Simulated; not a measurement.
Method: DFT PBE, scalar-relativistic, plane waves, PAW. All cells share a 420 eV cutoff and Γ-centred k meshes spaced at most about 0.3 Å⁻¹ (about 0.25 or finer for metals, 2π included). No spin polarisation.

Temperature and zero-point effects are left out.

Question: Order these relaxed structures of Ir₂Rh₃ by energy, lowest first, with the energy over the lowest of them.
A.

```cif
data_structure
_symmetry_space_group_name_H-M 'P-6m2'
_symmetry_Int_Tables_number 187
_cell_length_a 2.7347
_cell_length_b 2.7347
_cell_length_c 22.0353
_cell_angle_alpha 90.000
_cell_angle_beta 90.000
_cell_angle_gamma 120.000
_cell_volume 142.72
loop_
_atom_site_label
_atom_site_type_symbol
_atom_site_symmetry_multiplicity
_atom_site_Wyckoff_symbol
_atom_site_fract_x
_atom_site_fract_y
_atom_site_fract_z
_atom_site_occupancy
Ir1 Ir 1 a 0.00000 0.00000 0.00000 1
Ir2 Ir 2 h 0.33333 0.66667 0.29954 1
Ir3 Ir 1 d 0.33333 0.66667 0.50000 1
Rh1 Rh 2 g 0.00000 0.00000 0.79984 1
Rh2 Rh 2 g 0.00000 0.00000 0.39987 1
Rh3 Rh 2 h 0.33333 0.66667 0.90050 1
```

B.

```cif
data_structure
_symmetry_space_group_name_H-M 'P-6m2'
_symmetry_Int_Tables_number 187
_cell_length_a 2.7352
_cell_length_b 2.7352
_cell_length_c 22.0516
_cell_angle_alpha 90.000
_cell_angle_beta 90.000
_cell_angle_gamma 120.000
_cell_volume 142.87
loop_
_atom_site_label
_atom_site_type_symbol
_atom_site_symmetry_multiplicity
_atom_site_Wyckoff_symbol
_atom_site_fract_x
_atom_site_fract_y
_atom_site_fract_z
_atom_site_occupancy
Ir1 Ir 2 g 0.00000 0.00000 0.89914 1
Ir2 Ir 1 b 0.00000 0.00000 0.50000 1
Ir3 Ir 1 c 0.33333 0.66667 0.00000 1
Rh1 Rh 2 g 0.00000 0.00000 0.30063 1
Rh2 Rh 2 h 0.33333 0.66667 0.79912 1
Rh3 Rh 2 h 0.33333 0.66667 0.40047 1
```

Answer: A (0 meV/atom), B (12 meV/atom). Forms: A P-6m2; B P-6m2. Counting all near atoms (those within 1.25 times the shortest distance at each site): A has Ir 12, Rh 12; B has Ir 12, Rh 12. Both come from invented guesses. Shaken at random and relaxed again, A came back. Even the lowest of the cells shown lies +0.03 eV/atom against the elements.

For metals, differences of a few meV/atom aren't resolved. These runs have no spin–orbit coupling, which can matter for Ir. Cells without such a test can be saddle points. Some types were kept out of the candidates beforehand, so the set may lack a known form.
